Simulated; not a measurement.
An input:

```yaml
crystal:
  lattice:
    - [5.4306352092, 0.0, 0.0]
    - [0.0, 5.4306352092, 0.0]
    - [0.0, 0.0, 5.4306352092]
  atoms:
    - { symbol: Li, position: [1.0, 0.0, 1.0] }
    - { symbol: Li, position: [0.5, 0.5, 0.5] }
    - { symbol: Li, position: [0.25, 1.0, 0.5] }
    - { symbol: Li, position: [0.75, 1.0, 0.5] }
    - { symbol: Li, position: [0.5, 0.25, 1.0] }
    - { symbol: Li, position: [0.5, 0.75, 0.0] }
    - { symbol: Li, position: [0.0, 0.5, 0.25] }
    - { symbol: Li, position: [0.0, 0.5, 0.75] }
hamiltonian:
  xc: blyp
  pseudopotentials:
    kind: paw
    paw:
      Li: "pseudopotentials/Li.paw"
basis:
  ecutwfc: 420
  fft_grid_basis: typed
kpoints:
  mp_grid: { grid: [6, 6, 6], shift: [0, 0, 0] }
magnetization:
  spin_polarized: false
scf:
  occupations: { method: fermi_dirac, width: 0.1 }
output:
  write_density: true
  write_potential: true
  elf: true
  volumetric_format: npy
```

Output

```
Engine: dft, x86_64-unknown-linux-gnu
Pseudopotentials: kind: paw
Pseudopotential: Li, paw, valence charge 3, recommended cutoff 420 eV (normal) 
Functional definition: BLYP
  parameter beta = 0.0042
  parameter a = 0.04918
  parameter b = 0.132
  parameter c = 0.2533
  parameter d = 0.349
  exchange = b88_x(beta = beta)
  correlation = lyp_c(a = a, b = b, c = c, d = d)
Crystal: 8 atoms, lattice volume = 160.159 Å³
Basis set: ecut = 420 eV, 3119 PW (Γ), exchange–correlation on 80×80×80 points (8 copies of the dense FFT grid, shifted against one another)
Bands: 20, of which v1, the nominal top of the filled ones, is band 12 counted from 1 (11 counted from 0)
Symmetry: 48 space group operations
Space group: Pm-3n (ITA 223), of the structure as read, at distance tolerance 5.4e-5 Å
k-points: 20 of 216
Non-local potential: Li, projectors of the file, l = 0: 3, l = 1: 2, l = 2: 1
PAW form: soft (Blöchl's): semilocal exchange-correlation on the pseudo side does not see the compensation charge
PAW one-centre angular grid: Li, 110 points (default); XC on 96 Gauss nodes
Initial density: superposition of atomic densities (neutral atoms: chi_scale 0, normalization atom), corrected by the library's trained network
Initial wavefunctions: pseudopotential atomic-orbital guess
Functional: x = b88, c = lyp
SCF iter   1: F=—  HF=-1639.439298 eV  |F-HF|=—  |Δ(HF+E_count)|=         —  Δρ=8.56e-4  dr2=1.45e-3  ethr=1.77e-3  ⟨swp⟩=5.2  Hψ=1837  notcnv=0
SCF iter   2: F=—  HF=-1639.438967 eV  |F-HF|=—  |Δ(HF+E_count)|=   3.32e-4  Δρ=5.73e-4  dr2=7.03e-4  ethr=6.04e-6  ⟨swp⟩=2.2  Hψ=815  notcnv=0
SCF iter   3: F=—  HF=-1639.439624 eV  |F-HF|=—  |Δ(HF+E_count)|=   6.57e-4  Δρ=1.64e-4  dr2=7.68e-5  ethr=2.93e-6  ⟨swp⟩=3.0  Hψ=744  notcnv=0
SCF iter   4: F=—  HF=-1639.439698 eV  |F-HF|=—  |Δ(HF+E_count)|=   7.47e-5  Δρ=4.22e-5  dr2=5.76e-6  ethr=3.20e-7  ⟨swp⟩=2.0  Hψ=491  notcnv=0
SCF iter   5: F=—  HF=-1639.439702 eV  |F-HF|=—  |Δ(HF+E_count)|=   3.85e-6  Δρ=7.61e-6  dr2=1.40e-7  ethr=2.40e-8  ⟨swp⟩=2.0  Hψ=496  notcnv=0
SCF iter   6: F=-1639.439702 eV  HF=-1639.439702 eV  |F-HF|=4.49e-8  |Δ(HF+E_count)|=   2.49e-7  Δρ=2.06e-6  dr2=4.90e-9  ethr=4.17e-10  ⟨swp⟩=4.0  Hψ=1334  notcnv=0
SCF 1 converged in 6 iterations: F = -1639.439702 eV  dr2 = 4.90e-9
SCF converged after 6 iterations
Free energy (F): -1639.439702 eV
Harris-Foulkes:  -1639.439702 eV  (|F-HF|=4.49e-8)
Internal energy: -1639.311306 eV  (E = F + TS)
E sigma→0 (E₀):  -1639.375504 eV
Entropy (-TS):   -0.128397 eV (-16.050 meV/atom)
Fermi energy:    1.479594 eV
--- Per-component energies (eV) ---
  E_band       = -731.059682
  E_kinetic    = 170.412015
  E_local      = -1057.101021  (includes V_loc(G=0)·N_el)
  E_nonlocal   = -265.906476
  E_hartree    = 314.196532
  E_xc         = -77.568454
  E_vxc        = -100.604506  (∫ρ·V_xc dr)
  E_paw        = -173.187306  (= ΣΔE_a)
  E_vpaw       = -106.253602  (= ΣTr[D̂ρ^β])
  E_aug_tail   = 0.000052  (compensation charges beyond the density's cutoff)
  E_ewald      = -550.156647
  E_smearing   = -0.128397  (= −TS)
  E_closure    = 0.000000  (closes the sum)
  Σ components = -1639.439702   (vs F -1639.439702, Δ=0.00e0)
--- Band table (eV; the first three rows and the last of 20) ---
  k-point 0: bands = ["-45.7634", "-45.7516", "-45.7516", "-45.7419", "-45.7365", "-45.7329", "-45.7329", "-45.7329", "-2.0750", "1.1822", "1.1822", "1.1822", "2.0852", "2.0852", "2.3452", "5.1166", "5.1166", "5.1166", "5.8490", "5.8490"]
  k-point 1: bands = ["-45.7623", "-45.7519", "-45.7506", "-45.7422", "-45.7368", "-45.7339", "-45.7329", "-45.7329", "-1.9709", "0.4674", "1.2941", "1.2941", "2.1294", "2.2483", "3.0001", "4.3045", "4.3045", "4.8094", "5.9853", "6.0154"]
  k-point 2: bands = ["-45.7595", "-45.7534", "-45.7481", "-45.7429", "-45.7375", "-45.7363", "-45.7329", "-45.7329", "-1.6588", "-0.4209", "1.6050", "1.6050", "2.2336", "2.3080", "3.3560", "3.3560", "3.8463", "4.3812", "5.9989", "6.3927"]
  k-point 19: bands = ["-45.7433", "-45.7433", "-45.7433", "-45.7433", "-45.7433", "-45.7433", "-45.7419", "-45.7419", "0.7618", "0.7618", "0.7618", "0.7618", "0.7618", "0.7618", "0.8043", "0.8043", "8.7627", "8.7627", "8.7627", "8.7627"]
```

Command:

```sh
dft run input.yaml --threads 4 --pin off --max-ram 8192MiB --backend cpu --events-out ev --progress --plain --runs-dir out
```

On 4 threads of Intel(R) Xeon(R) Platinum 8488C (Sapphire Rapids) (shared host) this took about 0.96 s of wall time and 2.8 s of CPU time, with 0.47 GiB at the peak.
